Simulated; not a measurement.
## CuRe: input and output

input.yaml

```yaml
crystal:
  lattice:
    - [3.052356, 0.0, 0.0]
    - [0.0, 3.052356, 0.0]
    - [0.0, 0.0, 3.052356]
  atoms:
    - { symbol: Re, position: [0.0, 0.0, 0.0], spin: 2, spin_axis: [0.0, 0.0, 1.0] }
    - { symbol: Cu, position: [0.5, 0.5, 0.5], spin: 1, spin_axis: [0.0, 0.0, 1.0] }
  symmetry: { tolerance: 0.0003 }
kpoints:
  mp_grid: { grid: [11, 11, 11], shift: [0, 0, 0] }
  band_path:
    path:
      - [0.0, 0.0, 0.0]
      - [0.0, 0.5, 0.0]
      - [0.5, 0.5, 0.0]
      - [0.0, 0.0, 0.0]
      - [0.5, 0.5, 0.5]
      - [0.0, 0.5, 0.0]
      - [0.5, 0.5, 0.5]
      - [0.5, 0.5, 0.0]
    npoints: 10
magnetization:
  noncollinear: true
  spin_orbit: true
scf:
  occupations: { method: methfessel_paxton, width: 0.1088 }
  lower_state_search: "off"
  max_iter: 200
hamiltonian:
  pseudopotentials: { kind: paw_fr }
  xc: pbe
basis:
  ecutwfc: 420
  fft_grid_basis: typed
output:
  forces: true
  stress: true
  eigenvalues: true
  bader: true
  populations: true
  elf: true
  write_potential: true
  volumetric_format: npy
  dos:
    e_range: [-12, 8]
    de: 0.05
    projected: { site_lists: { Cu: [Cu], Re: [Re] } }
    method: { smearing: { sigma: 0.1, scheme: gaussian } }
checkpoint:
  read: saved_state
```

Launched with:

```sh
dft run input.yaml --threads 2 --pin off --max-ram 5120MiB --backend cpu --events-out ev --progress --plain --runs-dir out
```

The run starts from an earlier solution of this cell. The state carries no moments; the state need not be the lowest.

Output (shortened):

```
Warning: output.stress: scf.convergence.dr2_threshold = 1e-7 eV (the SCF's general default) is looser than the 2e-10 eV advised for a printed stress (1e-10 eV for each atom of the cell: 2).
Pseudopotentials: kind: paw_fr
Pseudopotential: Re, paw_fr, valence charge 15, recommended cutoff 420 eV (normal), Re.paw#standard-fr
Pseudopotential: Cu, paw_fr, valence charge 19, recommended cutoff 420 eV (normal), Cu.paw#standard-fr
Functional definition: PBE
  exchange = pbe_x(kappa = kappa, mu = beta*pi^2/3)
  correlation = pbe_c(beta = beta)
Crystal: 2 atoms, lattice volume = 28.438 Å³
Basis set: ecut = 420 eV, 587 PW (Γ), exchange–correlation on 48×48×48 points (8 copies of the dense FFT grid, shifted against one another)
Bands: 42, of which v1, the nominal top of the filled ones, is band 34 counted from 1 (33 counted from 0)
Symmetry: 8 space group operations + 8 with time reversal
Magnetic group: BNS 123.345 (UNI 1005), of the structure as read, at distance tolerance 9.2e-4 Å
k-points: 126 of 1331 (time reversal used)
Initial density: read from a saved state, or passed on in memory by an earlier SCF of this step, an earlier step, the calling program or the single point that the run made first
Starting moments: Σ|m| = 3 μB on 2 of 2 sites; this step starts from the density that it was given
Functional: x = pbe(κ = 0.804, μ = 0.2195), c = pbe(β = 0.0667)
SCF iter   1: F=—  Δρ=1.46e-2  dr2=2.24e-3  dr2_m=1.40e-2  |M|=3.11e-3 ∫|m|=9.86e-3 μB mc-row=0.0e0
SCF iter   2: F=—  S|Δr|=    0.00e0  Δρ=1.03e-2  dr2=2.55e-3  dr2_m=6.92e-3  |M|=2.24e-3 ∫|m|=7.34e-3 μB mc-row=0.0e0
SCF iter   3: F=—  S|Δr|=    0.00e0  Δρ=7.26e-3  dr2=7.19e-4  dr2_m=3.43e-3  |M|=1.89e-3 ∫|m|=5.63e-3 μB mc-row=0.0e0
SCF iter   4: F=—  S|Δr|=    0.00e0  Δρ=5.11e-3  dr2=4.19e-5  dr2_m=1.70e-3  |M|=1.22e-3 ∫|m|=4.26e-3 μB mc-row=0.0e0
SCF iter   5: F=—  S|Δr|=    0.00e0  Δρ=3.60e-3  dr2=3.82e-6  dr2_m=8.45e-4  |M|=1.17e-3 ∫|m|=3.38e-3 μB mc-row=0.0e0
SCF iter   6: F=—  S|Δr|=    0.00e0  Δρ=2.54e-3  dr2=9.25e-7  dr2_m=4.19e-4  |M|=1.10e-3 ∫|m|=2.70e-3 μB mc-row=0.0e0
SCF iter   7: F=—  S|Δr|=    0.00e0  Δρ=1.79e-3  dr2=3.04e-7  dr2_m=2.08e-4  |M|=1.02e-3 ∫|m|=2.19e-3 μB mc-row=0.0e0
SCF iter   8: F=—  S|Δr|=    0.00e0  Δρ=1.26e-3  dr2=4.48e-8  dr2_m=1.03e-4  |M|=9.39e-4 ∫|m|=1.79e-3 μB mc-row=0.0e0
SCF iter   9: F=—  S|Δr|=    0.00e0  Δρ=8.88e-4  dr2=2.66e-8  dr2_m=5.14e-5  |M|=8.58e-4 ∫|m|=1.49e-3 μB mc-row=0.0e0
SCF iter  10: F=—  S|Δr|=    0.00e0  Δρ=2.29e-4  dr2=1.19e-5  dr2_m=4.53e-8  |M|=5.04e-4 ∫|m|=5.95e-4 μB mc-row=0.0e0
SCF iter  11: F=—  S|Δr|=    0.00e0  Δρ=2.96e-5  dr2=2.53e-8  dr2_m=5.73e-8  |M|=5.33e-4 ∫|m|=6.33e-4 μB mc-row=0.0e0
SCF iter  12: F=-17519.2720 eV  S|Δr|=    0.00e0  Δρ=1.90e-5  dr2=4.62e-9  dr2_m=2.35e-8  |M|=3.88e-4 ∫|m|=4.52e-4 μB mc-row=0.0e0
SCF iter  13: F=-17519.2720 eV  S|Δr|=    0.00e0  Δρ=8.78e-6  dr2=5.96e-9  dr2_m=5.03e-9  |M|=1.79e-4 ∫|m|=2.08e-4 μB mc-row=0.0e0
SCF iter  14: F=-17519.2720 eV  S|Δr|=    0.00e0  Δρ=5.64e-6  dr2=9.79e-9  dr2_m=1.42e-9  |M|=9.38e-5 ∫|m|=1.10e-4 μB mc-row=0.0e0
SCF iter  15: F=-17519.2720 eV  S|Δr|=    0.00e0  Δρ=1.09e-6  dr2=3.94e-10  dr2_m=7.85e-11  |M|=1.98e-5 ∫|m|=2.44e-5 μB mc-row=0.0e0
SCF iter  16: F=-17519.2720 eV  S|Δr|=    0.00e0  Δρ=2.52e-7  dr2=1.16e-11  dr2_m=2.40e-12  |M|=2.00e-6 ∫|m|=2.94e-6 μB mc-row=0.0e0
Magnetization: |M| = 0.0000 μB,  M = ( 0.0000, +0.0000,  0.0000) μB
Absolute magnetization: 0.0000 μB (∫|m|, with the PAW one-centre terms)
  site 0: m = (+0.0000, +0.0000,  0.0000) μB, |m| = 0.0000 μB  (R = 1.09 Å)
  site 1: m = (+0.0000, +0.0000, +0.0000) μB, |m| = 0.0000 μB  (R = 1.09 Å)
Free energy (F): -17519.2720 eV
Harris-Foulkes:  -17519.2720 eV  (|F-HF|=1.46e-11)
Internal energy: -17519.2714 eV  (E = F + TS)
E sigma→0 (E₀):  -17519.2718 eV
Entropy (-TS):   -0.0006 eV (-0.311 meV/atom)
Fermi energy:    19.2903 eV
--- Stress (GPa, compression-positive) ---
      -14.8242       0.0000       0.0000
        0.0000     -14.8242       0.0000
        0.0000       0.0000     -14.8242
  P = ⅓ Tr σ = -14.8242 GPa (-148.242 kbar)
--- Löwdin populations: 2 sites ---
  site symbol       q [e]
     0     Re     15.0344
     1     Cu     18.5560
  spilling = 0.0120 (of n_electrons = 34.0000)
--- Bader charges: 2 sites ---
  site symbol  charge [e]  shift [e]  m_x [muB]  m_y [muB]  m_z [muB]
     0     Re      0.0758     0.0040     0.0000     0.0000     0.0000
     1     Cu     -0.0758     0.0040     0.0000     0.0000     0.0000
```

Total energies depend on the potentials used, so only differences within one code and one set of settings carry meaning.

Origin: a known structure type with other elements, at an estimated volume, so it need not be a known compound. Caveats: the SCF threshold is loose for a stress.

Run time, from a saved density: 65 s on 2 threads of Intel(R) Xeon(R) Platinum 8259CL CPU @ 2.50GHz (Skylake/Cascade Lake), on a shared host, peak memory 0.76 GiB.
